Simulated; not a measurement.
# BiPt in the rocksalt structure

Computed with an electronic-structure code (plane waves, PAW, 500 eV cutoff): r²SCAN, scalar-relativistic, no spin polarisation, 10×10×10 k-mesh, Gaussian smearing of 0.05 eV. The datasets are the program's generated set soft_2.

```
Pt Bi
1.0
     0.00000    2.84363    2.84363
     2.84363    0.00000    2.84363
     2.84363    2.84363    0.00000
Pt Bi
1 1
Direct
  0.50000 0.50000 0.50000
  0.00000 0.00000 0.00000
```

The start was a prototype's sites filled with these elements. The Crystallography Open Database lists the compound in space group P63/mmc, so this is a trial structure.

The run above is the reference. The same cell was run again with other input settings; several of them aren't fit for production, so the rows show the settings' effect and aren't properties of the material.

```tsv
keys changed	outcome	ΔE (meV/atom)	P (GPa)	gap on the mesh (eV)	cell moment (μB)	largest force component (eV/Å)	SCF iterations	rough core-seconds	new warnings
none (reference)	converged	0.0	0.0	metal	–	0.000	–	–	–
kpoints.mp_grid.grid: [10, 10, 10] → [15, 15, 15]; scf.convergence.dr2_threshold: 1e-05	converged	-1.5	-0.1	metal	–	0.000	6	9	force scf threshold loose; stress scf threshold loose
scf.mixing.algorithm: "msr1"; scf.mixing.beta: 0.1; scf.mixing.ndim: 16; hamiltonian.xc: "r2scan" → "revpbe"	converged	–	4.9	metal	–	0.000	6	2.2	–
scf.lower_state_search: "off"; scf.algorithm: "density_mixing"	converged	0.0	0.0	metal	–	0.000	7	5	–
scf.initial_density.chi_scale: 0.3; crystal.symmetry: {"detect": false}	converged	0.0	0.0	metal	–	0.000	8	70	–
```

These changes also left energy (to 0.1 meV/atom), pressure, gap, moment and forces as in the reference: scf.mixing.preconditioner: "ldos".

ΔE is the energy with the smearing extrapolated to zero. It is left out where the change alters the Hamiltonian or the spin treatment. The varied runs start from atomic densities (corrected by the program's trained start where that serves), with the default search for lower states unless a row changes it.

Problem. What happens with these changes: hamiltonian.hubbard: {"sites": [{"species": "Pt", "l": "d", "u_eff": 4.0}], "double_counting": "fll"}; crystal.symmetry: {"detect": false}; scf.lower_state_search: "off"?

Solution. outcome converged, P (GPa) 0.6, gap on the mesh (eV) metal, largest force component (eV/Å) 0.000, SCF iterations 7, rough core-seconds 90, new warnings filled band counts differ across k points.

Problem. What happens with these changes: crystal.symmetry: {"detect": false}; hamiltonian.hubbard: {"sites": [{"species": "Pt", "l": "d", "u_eff": 4.0}], "double_counting": "fll"}?

Solution. outcome converged, P (GPa) 0.6, gap on the mesh (eV) metal, largest force component (eV/Å) 0.000, SCF iterations 7, rough core-seconds 80, new warnings filled band counts differ across k points.

Changing scf.mixing.preconditioner only steers the path to self-consistency, so the energy stays within 0.5 meV/atom.

1 further run (cut off, refused for memory, with changed atoms or starts, or in doubt) is left out.

Of the reference: Spin–orbit coupling, which matters for such heavy elements, is left out.

Hardware used for the timed runs behind this: 2 threads of Arm Neoverse V2. The hosts were shared with other jobs. The program was a development build.
